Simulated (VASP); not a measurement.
BeSe, 2 atoms in the cell. The cell holds a slab with vacuum, 2 atoms: a = 3.666 Å, b = 3.666 Å, c = 28.000 Å, α = 90.00°, β = 90.00°, γ = 120.00°. The cell was built by a generator and needn't be a form met in nature.

```yaml
Program: VASP 6.6.1
Task: single point
Functional: PBE
Dispersion: D3(BJ)
Potentials_or_basis: VASP PAW PBE potentials, release 64 (Be, Se)
Cutoff: 520 eV
k_mesh: 9 × 9 × 1
Occupations: gaussian, width 0.02 eV
Spin: no spin polarisation
Dipole_correction: yes
Further_INCAR_settings: ALGO = Normal; EDIFF = 1e-06; NBANDS = 11
```

Potentials or basis: VASP PAW PBE potentials, release 64 (Be, Se).

Launch:

```console
$ cat potpaw_PBE.64/Be/POTCAR potpaw_PBE.64/Se/POTCAR > POTCAR
$ mpirun -np 1 vasp_std > vasp.out
```

Hardware: 1 thread of Intel(R) Xeon(R) Platinum 8259CL CPU @ 2.50GHz (Skylake/Cascade Lake) (shared host).

How long does it take, and how much memory?

Wall time 83 s on 1 thread of Intel(R) Xeon(R) Platinum 8259CL CPU @ 2.50GHz (Skylake/Cascade Lake), with other jobs on the host, peak memory 0.43 GiB. Counts: scf iterations 21, k points 12.
